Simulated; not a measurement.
Theory: DFT PBE, scalar-relativistic, plane waves, PAW. Cutoff 420 eV, Γ-centred meshes of about 0.25 Å⁻¹ or finer for metals and 0.3 Å⁻¹ for insulators (2π included), Gaussian smearing. No spin polarisation.

A search over trial structures of Hf5H2 gave this relaxed cell.

```
Hf H
1.0
     3.23299    0.00000    0.00000
    -1.61650    2.79985    0.00000
     0.00000    0.00000   13.16727
Hf H
5 2
Cartesian
  0.0000 0.0000 0.0000
  1.6165 0.9333 10.3804
  0.0000 1.8666 2.7869
  1.6165 0.9333 5.2844
  0.0000 1.8666 7.8829
  0.0000 0.0000 1.9948
  0.0000 0.0000 11.1725
```

Question: Is this structure dynamically stable?

Answer: As far as tested, yes. The phonons at Γ show no imaginary mode. (Phonon run: 12×12×4 k mesh, Gaussian smearing of 0.10 eV.) After random moves of the atoms it relaxes back. Other q points weren't tested. The optical modes at Γ run from 37 to 1366 cm⁻¹. Hf on a site of symmetry -3m has 2 H at 1.99 Å and 12 Hf at 3.23–3.35 Å; Hf on a site of symmetry 3m is surrounded by 3 H at 2.03 Å and 12 Hf at 3.12–3.35 Å; around Hf on a second site of symmetry 3m lie 12 Hf at 3.12–3.23 Å and 3 H at 3.78 Å; H is surrounded by 4 Hf at 1.99–2.03 Å, 6 H at 3.23 Å and 12 Hf at 3.78–3.82 Å.

These runs have no spin–orbit coupling, which can matter for Hf. Phonons of metals hang on the k mesh and the smearing.

Wall-clock times, where recorded: PBE cell relaxation (7 atoms), 1.9 min on one thread; PBE phonon run, 8 min on 3 threads. They ran on Intel Xeon 6975P-C (Granite Rapids). The times give a sense of scale, and aren't a controlled comparison. The hosts were shared, and the program was a development build.
